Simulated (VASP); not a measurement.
Write the native input for VASP 6.6.1 that does the following.

```yaml
Task: relaxation of the atoms
Functional: LDA
Potentials_or_basis: VASP PAW LDA potentials, release 64 (C, Cl, H)
Cutoff: 400 eV
k_mesh: 1 × 1 × 1
Occupations: gaussian, width 0.01 eV
Spin: no spin polarisation
Atoms_held_fixed_from_0: "[0]"
Further_INCAR_settings: ALGO = Fast; EDIFF = 1e-07; ISYM = 0; IBRION = 2; EDIFFG = -0.03; NSW = 120
```

The structure of C3ClH3 lies in POSCAR:

```
H3C3Cl
1.0
   14.5438257926      0.0000000000      0.0000000000
    0.0000000000     15.0438257926      0.0000000000
    0.0000000000      0.0000000000     15.5438257926
C Cl H
3 1 3
Selective dynamics
Direct
    0.5747489788      0.4197757299      0.5307713943  F F F
    0.5179125635      0.4734946169      0.5107630364  T T T
    0.4525884745      0.5405748450      0.4859251127  T T T
    0.5117268698      0.6403742677      0.4528532701  T T T
    0.6232167316      0.3715712486      0.5486746165  T T T
    0.4083657238      0.5588102153      0.5398024885  T T T
    0.4114406579      0.5186644350      0.4312100815  T T T
```

These files were run (other wordings do the same):

INCAR

```
SYSTEM = H3C3Cl
PREC = Accurate
ENCUT = 400
EDIFF = 1E-7
ISMEAR = 0
SIGMA = 0.01
LREAL = .FALSE.
LASPH = .TRUE.
NELM = 100
ALGO = Fast
ISIF = 2
LWAVE = .FALSE.
LCHARG = .FALSE.
GGA = CA
IBRION = 2
NSW = 120
EDIFFG = -0.03
ISYM = 0
```

KPOINTS

```
regular mesh
0
G
  1 1 1
  0 0 0
```

Potentials or basis: VASP PAW LDA potentials, release 64 (C, Cl, H).

Run with:

```sh
$ cat potpaw_LDA.64/C/POTCAR potpaw_LDA.64/Cl/POTCAR potpaw_LDA.64/H/POTCAR > POTCAR
$ mpirun -np 1 vasp_gam > vasp.out
```

It gave:

- Energy gained by relaxing: 4.4 meV/atom
- Ionic steps: 26
- Gap between the frontier levels: 5.26 eV

Caveat: the standard files for N, O and F lose accuracy on very short bonds.

It took 17 min on 1 thread of Intel(R) Xeon(R) Platinum 8488C (Sapphire Rapids), with other jobs on the host, peak memory 1.4 GiB.
